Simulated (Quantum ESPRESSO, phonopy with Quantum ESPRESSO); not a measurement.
# Grüneisen parameters and expansion of ZnO (P6_3mc), part 8 of 9

Aim: how the vibrations of ZnO shift with volume, and the expansion that follows.

Quantum ESPRESSO 7.5; DFT PBE, scalar-relativistic, plane waves, GBRV ultrasoft pseudopotentials.

So far. Step 17 (Self-consistent run, V/V0 0.97): The run ends at a pressure of 4.10 GPa, with forces up to 1.2e-4 eV/Å. Step 18 (Born charges and dielectric tensor): The Born charges sum to zero within 0.017 e; the rest is removed before use. Acoustic frequencies in this log differ from zero by the error of the sum rule, which ph.x does not impose.

### 19. A displaced supercell

One atom (for the harmonic constants) or a pair of atoms (for the cubic ones) is moved by a few hundredths of an ångström; the forces on all atoms give a column of force constants. The threshold is tight because the forces are small.

System of this step: ZnO. The cell holds 32 atoms: 16 Zn and 16 O. Its edges and angles: a = 6.496 Å, b = 6.496 Å, c = 10.482 Å, α = 90.0°, β = 90.0°, γ = 120.0°. It derives from ZnO, repeated 2×2×2.

Input file disp-00001.in:

```
&control
   calculation = 'scf'
   prefix = 'x'
   outdir = './tmp'
   pseudo_dir = './pseudo'
   tprnfor = .true.
   disk_io = 'none'
/
&system
   ibrav = 0
   nat = 32
   ntyp = 2
   ecutwfc = 45.0
   ecutrho = 270.0
   occupations = 'fixed'
   nbnd = 210
/
&electrons
   conv_thr = 1.0d-11
   mixing_beta = 0.7
   electron_maxstep = 100
/
ATOMIC_SPECIES
 Zn     65.3800  Zn.upf
 O      15.9990  O.upf
CELL_PARAMETERS angstrom
     6.496452236    0.000000000    0.000000000
    -3.248226118    5.626092670    0.000000000
     0.000000000    0.000000000   10.481794214
ATOMIC_POSITIONS crystal
 Zn     0.168288497   0.333333333   0.251590404
 Zn     0.666666667   0.333333333   0.249968573
 Zn     0.166666667   0.833333333   0.249968573
 Zn     0.666666667   0.833333333   0.249968573
 Zn     0.166666667   0.333333333   0.749968573
 Zn     0.666666667   0.333333333   0.749968573
 Zn     0.166666667   0.833333333   0.749968573
 Zn     0.666666667   0.833333333   0.749968573
 Zn     0.333333333   0.166666667   0.999968573
 Zn     0.833333333   0.166666667   0.999968573
 Zn     0.333333333   0.666666667   0.999968573
 Zn     0.833333333   0.666666667   0.999968573
 Zn     0.333333333   0.166666667   0.499968573
 Zn     0.833333333   0.166666667   0.499968573
 Zn     0.333333333   0.666666667   0.499968573
 Zn     0.833333333   0.666666667   0.499968573
 O      0.333333333   0.166666667   0.189536427
 O      0.833333333   0.166666667   0.189536427
 O      0.333333333   0.666666667   0.189536427
 O      0.833333333   0.666666667   0.189536427
 O      0.333333333   0.166666667   0.689536427
 O      0.833333333   0.166666667   0.689536427
 O      0.333333333   0.666666667   0.689536427
 O      0.833333333   0.666666667   0.689536427
 O      0.166666667   0.333333333   0.439536427
 O      0.666666667   0.333333333   0.439536427
 O      0.166666667   0.833333333   0.439536427
 O      0.666666667   0.833333333   0.439536427
 O      0.166666667   0.333333333   0.939536427
 O      0.666666667   0.333333333   0.939536427
 O      0.166666667   0.833333333   0.939536427
 O      0.666666667   0.833333333   0.939536427
K_POINTS automatic
 4 4 2 0 0 0
```

Started as:

```bash
$ OMP_NUM_THREADS=1 mpirun -n 2 pw.x -nk 2 -in disp-00001.in > disp-00001.out
```

What it wrote:

```text
[banner, memory and clock lines left out]
Program PWSCF v.7.5

     G-vector sticks info

     bravais-lattice index     =            0
     lattice parameter (alat)  =      12.2765  a.u.
     unit-cell volume          =    2585.3263 (a.u.)^3
     number of atoms/cell      =           32
     number of atomic types    =            2
     number of electrons       =       416.00
     number of Kohn-Sham states=          210
     kinetic-energy cutoff     =      45.0000  Ry
[...]
atom    1 type  1   force =    -0.00416653    0.00007027   -0.00717012
     atom    2 type  1   force =     0.00110024   -0.00021327   -0.00065442
     atom    3 type  1   force =     0.00025677   -0.00048808   -0.00054033
[...]
atom   31 type  2   force =    -0.00001274    0.00006110   -0.00011467
     atom   32 type  2   force =     0.00002295   -0.00008143   -0.00029423

     Total force =     0.010249     Total SCF correction =     0.000014
     Message from routine punch:
     Nothing written, as per user request (disk_io='none')
[key lines of the parts left out:]
!    total energy              =   -7902.63968442 Ry
convergence has been achieved in  15 iterations
```

Wall time 34 min (2 MPI ranks of Arm Neoverse V1, shared host).

### 20. Lattice dynamics at this volume, V/V0 0.97

This step: DFT PBE, scalar-relativistic, plane waves, GBRV ultrasoft pseudopotentials (phonopy with Quantum ESPRESSO 4.10.0 / 7.5).

The job ended after 35 min (8 threads; 4.6 h of CPU time).

Phonopy, LO-TO term from ph.x's tensors. Phonon branches along the path, in cm⁻¹:

| point | branch 1 | branch 2 | branch 3 | branch 4 | branch 9 | branch 10 | branch 11 | branch 12 |
| --- | --- | --- | --- | --- | --- | --- | --- | --- |
| Γ | 0 | 0 | 0 | 85 | 423 | 423 | 534 | 538 |
| halfway | 58 | 73 | 106 | 162 | 447 | 474 | 512 | 538 |
| M | 80 | 118 | 124 | 158 | 470 | 485 | 525 | 535 |
| halfway | 114 | 125 | 135 | 169 | 477 | 480 | 514 | 528 |
| K | 127 | 127 | 153 | 193 | 482 | 490 | 490 | 521 |
| halfway | 81 | 86 | 134 | 163 | 456 | 481 | 506 | 534 |
| Γ | 0 | 0 | 0 | 85 | 423 | 423 | 534 | 538 |
| halfway | 37 | 37 | 80 | 80 | 418 | 418 | 534 | 537 |
| A | 65 | 65 | 65 | 65 | 407 | 407 | 539 | 539 |
| halfway | 90 | 90 | 110 | 110 | 438 | 438 | 529 | 529 |
| L | 104 | 104 | 108 | 108 | 450 | 450 | 536 | 536 |
| halfway | 88 | 88 | 150 | 150 | 470 | 470 | 526 | 526 |
| H | 81 | 81 | 180 | 180 | 497 | 497 | 505 | 505 |
| halfway | 100 | 100 | 117 | 117 | 444 | 444 | 527 | 527 |
| A | 65 | 65 | 65 | 65 | 407 | 407 | 539 | 539 |
| jump to L | 104 | 104 | 108 | 108 | 450 | 450 | 536 | 536 |
| halfway | 90 | 104 | 120 | 136 | 465 | 469 | 528 | 538 |
| M | 80 | 118 | 124 | 158 | 470 | 485 | 525 | 535 |
| jump to H | 81 | 81 | 180 | 180 | 497 | 497 | 505 | 505 |
| halfway | 104 | 104 | 163 | 190 | 486 | 499 | 499 | 513 |
| K | 127 | 127 | 153 | 193 | 482 | 490 | 490 | 521 |

No mode is imaginary beyond numerical noise along the path. The highest zone-centre mode (no LO–TO term) moved by +4.2 % for a volume change of -3.0 %.

The time given is that of the 4 pw.x runs on displaced cells behind this step.

### 21. Relaxing at fixed volume, V/V0 1.05

Each volume of the series is relaxed in shape and positions, since modes respond to internal strain as well.

This step: DFT PBE, scalar-relativistic, plane waves, GBRV ultrasoft pseudopotentials (Quantum ESPRESSO 7.5).

System of this step: ZnO. The structure is hexagonal, space group P6_3mc (No. 186). Conventional cell: a = 3.335 Å, b = 3.335 Å, c = 5.383 Å, α = 90.00°, β = 90.00°, γ = 120.00°. Zn has 4 O at 2.03 to 2.04 Å nearest. Nearest to O lie 4 Zn at 2.03 to 2.04 Å. Farther neighbours and most contacts between anions are not listed.

Input file relax.in:

```
&control
   calculation = 'vc-relax'
   prefix = 'x'
   outdir = './tmp'
   pseudo_dir = './pseudo'
   tprnfor = .true.
   tstress = .true.
   forc_conv_thr = 2.0d-05
   etot_conv_thr = 1.0d-07
   nstep = 40
/
&system
   ibrav = 0
   nat = 4
   ntyp = 2
   ecutwfc = 45.0
   ecutrho = 270.0
   occupations = 'fixed'
   nbnd = 28
/
&electrons
   conv_thr = 1.0d-11
   mixing_beta = 0.7
   electron_maxstep = 100
/
&ions
/
&cell
   press_conv_thr = 0.1
   cell_dofree = 'shape'
/
ATOMIC_SPECIES
 Zn     65.3800  Zn.upf
 O      15.9990  O.upf
CELL_PARAMETERS angstrom
     3.334577930    0.000000000    0.000000000
    -1.667288965    2.887829198    0.000000000
     0.000000000    0.000000000    5.383118790
ATOMIC_POSITIONS crystal
 Zn     0.333333333   0.666666667   0.499981833
 Zn     0.666666667   0.333333333  -0.000018167
 O      0.666666667   0.333333333   0.379028167
 O      0.333333333   0.666666667   0.879028167
K_POINTS automatic
 10 10 6 0 0 0
```

Started as:

```bash
$ OMP_NUM_THREADS=1 mpirun -n 8 pw.x -nk 8 -in relax.in > relax.out
```

What it wrote:

```text
[banner, memory and clock lines left out]
Program PWSCF v.7.5

     Message from routine setup:
     using ibrav=0 with symmetry is DISCOURAGED, use correct ibrav instead

     G-vector sticks info

     bravais-lattice index     =            0
     lattice parameter (alat)  =       6.3014  a.u.
     unit-cell volume          =     349.8186 (a.u.)^3
     number of atoms/cell      =            4
     number of atomic types    =            2
     number of electrons       =        52.00
[...]
atom    4 type  2   force =     0.00000000    0.00000000    0.00001502

     Total force =     0.000030     Total SCF correction =     0.000000

     Computing stress (Cartesian axis) and pressure

          total   stress  (Ry/bohr**3)                   (kbar)     P=      -58.32
[...]
-0.00000000  -0.00039651   0.00000000           -0.00      -58.33        0.00
   0.00000000   0.00000000  -0.00039638            0.00        0.00      -58.31

     XML data file, charge density, pseudopotentials, collected wavefunctions
[key lines of the parts left out:]
!    total energy              =    -987.82889617 Ry
convergence has been achieved in  14 iterations
```

The job ended after 34 s (8 MPI ranks; 4.5 min of CPU time).

After the last step pw.x solved the final cell once more on a basis chosen for it, which moves the energy without moving the atoms.

### 22. Ground state at this cell, V/V0 1.05

A tight ground state at this cell gives the energy of this member; its pressure is the stress at this cutoff, which can carry an offset from the finite basis.

Input file scf.in:

```
&control
   calculation = 'scf'
   prefix = 'x'
   outdir = './tmp'
   pseudo_dir = './pseudo'
   tprnfor = .true.
   tstress = .true.
/
&system
   ibrav = 0
   nat = 4
   ntyp = 2
   ecutwfc = 45.0
   ecutrho = 270.0
   occupations = 'fixed'
   nbnd = 28
/
&electrons
   conv_thr = 1.0d-12
   mixing_beta = 0.7
   electron_maxstep = 100
/
ATOMIC_SPECIES
 Zn     65.3800  Zn.upf
 O      15.9990  O.upf
CELL_PARAMETERS angstrom
     3.334454774    0.000000000    0.000000000
    -1.667227387    2.887722542    0.000000000
     0.000000000    0.000000000    5.383516442
ATOMIC_POSITIONS crystal
 Zn     0.333333333   0.666666667   0.499964100
 Zn     0.666666667   0.333333333  -0.000035900
 O      0.666666667   0.333333333   0.379045900
 O      0.333333333   0.666666667   0.879045900
K_POINTS automatic
 10 10 6 0 0 0
```

Started as:

```bash
$ OMP_NUM_THREADS=1 mpirun -n 8 pw.x -nk 8 -in scf.in > scf.out
```

What it wrote:

```text
[banner, memory and clock lines left out]
Program PWSCF v.7.5

     Message from routine setup:
     using ibrav=0 with symmetry is DISCOURAGED, use correct ibrav instead

     G-vector sticks info

     bravais-lattice index     =            0
     lattice parameter (alat)  =       6.3012  a.u.
     unit-cell volume          =     349.8186 (a.u.)^3
     number of atoms/cell      =            4
     number of atomic types    =            2
     number of electrons       =        52.00
[...]
atom    4 type  2   force =     0.00000000   -0.00000000    0.00001501

     Total force =     0.000030     Total SCF correction =     0.000000

     Computing stress (Cartesian axis) and pressure

          total   stress  (Ry/bohr**3)                   (kbar)     P=      -58.32
  -0.00039651   0.00000000  -0.00000000          -58.33        0.00       -0.00
  -0.00000000  -0.00039651  -0.00000000           -0.00      -58.33       -0.00
  -0.00000000  -0.00000000  -0.00039638           -0.00       -0.00      -58.31

     XML data file, charge density, pseudopotentials, collected wavefunctions
[key lines of the parts left out:]
!    total energy              =    -987.82889618 Ry
convergence has been achieved in  14 iterations
```

The job ended after 11 s (8 MPI ranks).

The run ends at a pressure of -5.83 GPa, with forces up to 3.9e-4 eV/Å.

### 23. Zone-centre response

In a polar crystal the Born charges and ε∞ give the long-range dipole term that a finite supercell misses. They are those of this k-mesh and were not tested on a denser one; where the gap is small they converge slowly, and the LO modes with them.

Input file ph.in:

```
phonons
&inputph
   prefix = 'x'
   outdir = './tmp'
   fildyn = 'x.dyn'
   tr2_ph = 1.0d-18
   epsil = .true.
/
0.000000000 0.000000000 0.000000000
```

scf.in is that of step 22.

Started as:

```bash
$ OMP_NUM_THREADS=1 mpirun -n 8 ph.x -nk 8 -in ph.in > ph.out
```

What it wrote:

```text
[banner, memory and clock lines left out]
Program PHONON v.7.5

     ./tmp/x.save/

     IMPORTANT: XC functional enforced from input :
     Exchange-correlation= PBE
                           (   1   4   3   4   0   0   0)
     Any further DFT definition will be discarded
     Please, verify this is what you really want

     G-vector sticks info

     Check: negative core charge=   -0.000003
     Reading collected, re-writing distributed wavefunctions in ./tmp/

     Number and degeneracy of irreps per q-point
       N         xq(1)         xq(2)         xq(3)   N irreps
[...]
**************************************************************************

     Mode symmetry, C_6v (6mm)  point group:

     freq (   1-   2) =         -1.7  [cm-1]   --> E_1             I+R
     freq (   3-   3) =          6.2  [cm-1]   --> A_1             I+R
     freq (   4-   5) =         94.5  [cm-1]   --> E_2             R
     freq (   6-   6) =        233.8  [cm-1]   --> B_1
     freq (   7-   7) =        311.0  [cm-1]   --> A_1             I+R
     freq (   8-   9) =        331.4  [cm-1]   --> E_1             I+R
     freq (  10-  11) =        359.9  [cm-1]   --> E_2             R
     freq (  12-  12) =        479.4  [cm-1]   --> B_1
```

Wall time 10 min (8 MPI ranks).

ε∞:

```
5.83 0.00 0.00
0.00 5.83 0.00
0.00 0.00 5.77
```

The Born charges sum to zero within 0.020 e; the rest is removed before use. Acoustic frequencies in this log differ from zero by the error of the sum rule, which ph.x does not impose.

[end of part 8 of 9]

[Logs are printed without paths, hosts, clocks, repeated set-up lines and the standing remarks that a program may print on its own settings, such as how far it seeks lower states.]

[Hosts, paths, dates, database ids (printed as entryN), source tags and the programs' standing remarks are cut or masked in the printed files.]

[A step with changed settings may run another functional than the one named; its input shows which.]

[Of the runs on displaced cells, only some may be shown.]
